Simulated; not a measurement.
# InP: stress in a strained cell

InP is deformed so: xy engineering shear strain of +4 %. What stress and forces result, by LAPW, PAW and all-electron datasets made for the crystal?

Computed with an electronic-structure code (DFT PBE, scalar-relativistic, unless a step's input says otherwise).

1 further run of the same task is left out (set aside as unsound or not needed).

## (1) The system as given

The structure is cubic, space group F-43m (No. 216). The conventional cell has a = 5.960 Å, b = 5.960 Å, c = 5.960 Å, α = 90.00°, β = 90.00°, γ = 90.00°. In (site symmetry -43m) has 4 P at 2.58 Å as nearest neighbours. Around P (site symmetry -43m) lie 4 In at 2.58 Å.

As a file:

```xyz
2
Lattice="0.0000 2.9799 2.9799 2.9799 0.0000 2.9799 2.9799 2.9799 0.0000" Properties=species:S:1:pos:R:3 pbc="T T T"
In    0.0000    0.0000    0.0000
P     1.4899    1.4899    1.4899
```

Atoms are numbered in the order of the input: In1, P2.

## (2) The deformed structure

Space group F-43m before, Imm2 after.

## (3) Full-potential LAPW

File input.yaml:

```yaml
crystal:
  lattice:
    - [0.0595975816, 2.9798790814, 2.9798790814]
    - [2.9798790814, 0.0595975816, 2.9798790814]
    - [3.039476663, 3.039476663, 0.0]
  atoms:
    - { symbol: In, position: [0.0, 0.0, 0.0] }
    - { symbol: P, position: [0.25, 0.25, 0.25] }
kpoints:
  mp_grid: { grid: [12, 12, 12] }
scf:
  occupations: { method: fermi_dirac, width: 0.08 }
hamiltonian:
  xc: pbe
  pseudopotentials: { kind: all_electron, lapw: { basis_error: 0.00025 } }
output:
  forces: true
  stress: true
  eigenvalues: true
```

The run is started by

```
dft run input.yaml --threads 1 --pin off --max-ram 2048MiB --backend cpu --events-out ev --progress --plain --runs-dir out
```

The log of the run, cut to the lines that bear on the results:

```text
LAPW: plane waves up to 8.663 Å⁻¹, error target 2.5e-4 eV per atom; small_component_spin mean_spin; P in spheres of 1.121 Å, 13 of its electrons in bands, Dirac shells []; In in spheres of 1.425 Å, 21 of its electrons in bands, Dirac shells []
[...]
Pseudopotentials: kind: all_electron
Pseudopotential: In, LAPW, valence charge 21, Koelling and Harmon's equation, gaussian nucleus
Pseudopotential: P, LAPW, valence charge 13, Koelling and Harmon's equation, gaussian nucleus
Functional definition: PBE
[...]
Crystal: 2 atoms, lattice volume = 52.900 Å³
Basis set: ecut = 285.95601150102624 eV, 565 PW (Γ), exchange–correlation at level 2
Bands: 21, of which v1, the nominal top of the filled ones, is band 17 counted from 1 (16 counted from 0)
Symmetry: 4 space group operations
Space group: Imm2 (ITA 44), of the structure as read, at distance tolerance 3.8e-5 Å
k-points: 280 of 1728 (time reversal used)
[...]
SCF iter   1: F=—  HF=-169355.816690 eV  |F-HF|=—  |Δ(HF+E_count)|=         —  Δρ=3.50e-2  dr2=1.25e0  ethr=3.68e-3  ⟨swp⟩=2.0  Hψ=40093  notcnv=0
[...]
the basis was enlarged: its passes take 686.9 KiB over the memory plan, 1 of 1 planned eigensolver slots
[...]
SCF iter   7: F=-169355.417190 eV  HF=-169355.417190 eV  |F-HF|=4.14e-8  |Δ(HF+E_count)|=   1.94e-6  Δρ=8.77e-6  dr2=6.39e-8  ethr=2.30e-9  ⟨swp⟩=3.0  Hψ=17364  notcnv=0
[...]
SCF converged after 7 iterations
Free energy (F): -169355.417190 eV
[...]
E sigma→0 (E₀):  -169355.417096 eV
Entropy (-TS):   -0.000189 eV (-0.094 meV/atom)
Fermi energy:    8.721220 eV
[...]
--- Forces (eV/Å), atoms counted from 1 ---
  atom   1  In     0.00000000    -0.00000000     0.27448371
  atom   2  P     -0.00000000     0.00000000    -0.27438578
[...]
--- Stress (GPa, compression-positive) ---
        0.161240      -2.438551      -0.000000
       -2.438551       0.161240      -0.000000
       -0.000000      -0.000000       0.120771
  P = ⅓ Tr σ = 0.1478 GPa (1.478 kbar)
--- Band table (eV; the first three rows and the last of 280) ---
  k-point 0: bands = ["-159.2292", "-109.7107", "-109.7087", "-109.7059", "-106.5267", "-65.0151", "-65.0124", "-65.0096", "-5.7290", "-5.7215", "-5.7097", "-5.5905", "-5.5898", "-2.8087", "8.3360", "8.3585", "8.4331", "8.8165", "12.2300", "12.4971", "12.7244"]
[...]
```

It took 1.9 min on 1 thread, shared host.

Result: pressure 0.15 GPa; gap on the k mesh 0.38 eV; largest force 0.274 eV/Å.

## (4) Frozen-core PAW

input.yaml, as its differences from that of step 3:

```diff
@@ -14,3 +14,3 @@
   xc: pbe
-  pseudopotentials: { kind: all_electron, lapw: { basis_error: 0.00025 } }
+  pseudopotentials: { kind: paw }
 output:
@@ -19 +19,2 @@
   eigenvalues: true
+  efg: { contact_densities: true }
```

The run is started by

```
dft run input.yaml --threads 1 --pin off --max-ram 2048MiB --backend cpu --events-out ev --progress --plain --runs-dir out
```

The log of the run, cut to the lines that bear on the results:

```text
In: output.efg is read without spin–orbit coupling, which moves field gradients at and beside such atoms by some per cent and up to a factor of two; PAW files take it under magnetization.noncollinear and magnetization.spin_orbit
[...]
Pseudopotentials: kind: paw
Pseudopotential: In, paw, valence charge 13, recommended cutoff 420 eV (normal)
Pseudopotential: P, paw, valence charge 5, recommended cutoff 420 eV (normal)
[... 1 set-up line as earlier in the session ...]
[...]
Crystal: 2 atoms, lattice volume = 52.900 Å³
Basis set: ecut = 420 eV, 1005 PW (Γ), exchange–correlation on 60×60×60 points (8 copies of the dense FFT grid, shifted against one another)
Bands: 13, of which v1, the nominal top of the filled ones, is band 9 counted from 1 (8 counted from 0)
[... 2 set-up lines as earlier in the session ...]
[...]
Fermi energy:    6.721090 eV
[...]
--- Forces (eV/Å), atoms counted from 1 ---
  atom   1  In     0.00000000     0.00000000     0.27516933
  atom   2  P     -0.00000000    -0.00000000    -0.27517051
[...]
--- Stress (GPa, compression-positive) ---
        0.159243      -2.442998      -0.000000
       -2.442998       0.159243      -0.000000
       -0.000000      -0.000000       0.118884
  P = ⅓ Tr σ = 0.1458 GPa (1.458 kbar)
--- PAW observables at the nuclei: V_zz in 10²¹ V/m², potentials from the cell's mean, atoms counted from 1 ---
  atom   1  In V_zz =    -2.953093   η = 0.9627   by run symmetry: allowed
            electrostatic potential = -7935.832255 V   contact ρ = 1133004.254364 e/Å³
  atom   2  P  V_zz =    -0.606748   η = 0.8778   by run symmetry: allowed
            electrostatic potential = -1494.500511 V   contact ρ = 16021.181964 e/Å³
--- Band table (eV; the first three rows and the last of 280) ---
  k-point 0: bands = ["-7.7264", "-7.7190", "-7.7075", "-7.5879", "-7.5871", "-4.8097", "6.3353", "6.3580", "6.4325", "6.8171", "10.2271", "10.4943", "10.7216"]
[...]
```

Wall time 20 s (1 thread, shared host).

This run gives: pressure 0.15 GPa; gap on the k mesh 0.38 eV; largest force 0.275 eV/Å; Vzz In1 -2.95 (η = 0.96), P2 -0.61 (η = 0.88) (10²¹ V/m²).

## (5) All-electron PAW on datasets made for the crystal

input.yaml, as its differences from that of step 4:

```diff
@@ -14,3 +14,3 @@
   xc: pbe
-  pseudopotentials: { kind: paw }
+  pseudopotentials: { kind: all_electron, datasets: crystal }
 output:
```

The run is started by

```
dft run input.yaml --threads 1 --pin off --max-ram 2048MiB --backend cpu --events-out ev --progress --plain --runs-dir out
```

The log of the run, cut to the lines that bear on the results:

```text
[...]
In: output.efg is read without spin–orbit coupling, which moves field gradients at and beside such atoms by some per cent and up to a factor of two; PAW files take it under magnetization.noncollinear and magnetization.spin_orbit
[...]
[... 1 set-up line as earlier in the session ...]
Pseudopotential: In, paw, valence charge 21, recommended cutoff 240 eV (normal), Koelling and Harmon's equation, gaussian nucleus
Pseudopotential: P, paw, valence charge 5, recommended cutoff 240 eV (normal), Koelling and Harmon's equation, gaussian nucleus
[... 1 set-up line as earlier in the session ...]
[...]
Crystal: 2 atoms, lattice volume = 52.900 Å³
Basis set: ecut = 240 eV, 443 PW (Γ), exchange–correlation on 48×48×48 points (8 copies of the dense FFT grid, shifted against one another)
Bands: 13, of which v1, the nominal top of the filled ones, is band 9 counted from 1 (8 counted from 0)
[... 1 set-up line as earlier in the session ...]
[...]
  atom   1  In     0.00000000    -0.00000000     0.27469283
  atom   2  P     -0.00000000    -0.00000000    -0.27453344
[...]
--- Stress (GPa, compression-positive) ---
        0.161085      -2.438394      -0.000000
       -2.438394       0.161085      -0.000000
       -0.000000      -0.000000       0.120583
  P = ⅓ Tr σ = 0.1476 GPa (1.476 kbar)
  It holds what live shells' own plane waves past their cutoff add
--- PAW observables at the nuclei: V_zz in 10²¹ V/m², potentials from the cell's mean, atoms counted from 1 ---
  atom   1  In V_zz =    -2.936153   η = 0.9620   by run symmetry: allowed
            electrostatic potential = -7935.717030 V   contact ρ = 1132945.285332 e/Å³
  atom   2  P  V_zz =    -0.604803   η = 0.8781   by run symmetry: allowed
            electrostatic potential = -1494.350577 V   contact ρ = 16034.150196 e/Å³
--- Band table (eV; the first three rows and the last of 280) ---
  k-point 0: bands = ["-5.7289", "-5.7214", "-5.7096", "-5.5904", "-5.5897", "-2.8087", "8.3361", "8.3585", "8.4331", "8.8167", "12.2300"]
[...]
```

Run time: 39 s. Hardware: 1 thread, shared host.

In short: pressure 0.15 GPa; gap on the k mesh 0.38 eV; largest force 0.275 eV/Å; Vzz In1 -2.94 (η = 0.96), P2 -0.60 (η = 0.88) (10²¹ V/m²).

## (6) Side by side

Stress (GPa, compression positive):

```csv
method,xx,yy,zz,yz,xz,xy
LAPW,0.16,0.16,0.12,0.00,0.00,-2.44
PAW,0.16,0.16,0.12,0.00,0.00,-2.44
crystal datasets,0.16,0.16,0.12,0.00,0.00,-2.44
```

Forces (eV/Å):

```csv
atom,LAPW x,LAPW y,LAPW z,PAW x,PAW y,PAW z,crystal datasets x,crystal datasets y,crystal datasets z
In1,0.000,0.000,0.274,0.000,0.000,0.275,0.000,0.000,0.275
P2,0.000,0.000,-0.274,0.000,0.000,-0.275,0.000,0.000,-0.275
```

```
          method  pressure (GPa)  gap on the k mesh (eV)  largest force (eV/Å)  Vzz In1 (10²¹ V/m²)  Vzz P2 (10²¹ V/m²)  SCF cycles, all passes     time
            LAPW            0.15                    0.38                 0.274                    –                   –                       7  1.9 min
             PAW            0.15                    0.38                 0.275                -2.95               -0.61                       6     20 s
crystal datasets            0.15                    0.38                 0.275                -2.94               -0.60                       7     39 s
```

## (7) Outcome

| quantity | value |
| --- | --- |
| pressure | LAPW 0.15, PAW 0.15, crystal datasets 0.15 GPa |
| largest shear or deviatoric stress (LAPW) | 2.44 GPa |

In words: The largest part of the stress beyond the pressure is 2.44 GPa in size, in the xy component; the atoms are carried along and not relaxed. No run of the undeformed cell stands beside it, so the pressure holds what the given cell had before the change. PAW: stress within 0.01 GPa of LAPW, forces within 1 meV/Å. Crystal datasets: stress within 0.01 GPa of LAPW, forces within 1 meV/Å.
